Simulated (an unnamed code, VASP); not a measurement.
# AlGaN2: VASP beside the unnamed code

```
Al Ga N
1.0
     1.58340    0.91418    5.17136
    -1.58340    0.91418    5.17136
     0.00000   -1.82835    5.17136
Al Ga N
1 1 2
Cartesian
  1.5834 0.9142 5.1749
  0.0000 0.0000 7.7544
  0.0000 0.0000 5.7768
  0.0000 0.0000 13.6149
```

Change from the starting cell: hydrostatic strain +1.0%.

Alike in both runs: task single point; functional PBE; k mesh 10 × 10 × 10; occupations fermi-dirac, width 0.02 eV; no spin polarisation.

```csv
,VASP,unnamed code
version,VASP 6.6.1,unnamed code
potentials or method,"VASP PAW PBE potentials, release 64 (Al, Ga_d, N)","plane waves, PAW"
plane-wave cutoff (eV),520,420
valence electrons in the cell,26,26
```

The unnamed code gave:

| Item | Value |
| --- | --- |
| gap on the k mesh at the Fermi level (eV) | 2.51 |
| pressure (GPa) | -0.3 |
| rms of the force components (eV/Å) | 0.031 |

Task: Estimate VASP's values.

Result: gap on the k mesh at the Fermi level (eV): 2.51; pressure (GPa): -0.4; rms of the force components (eV/Å): 0.038.

Atom by atom the forces differ by 0.008 eV/Å (rms over components).

A k mesh can miss the band edges.
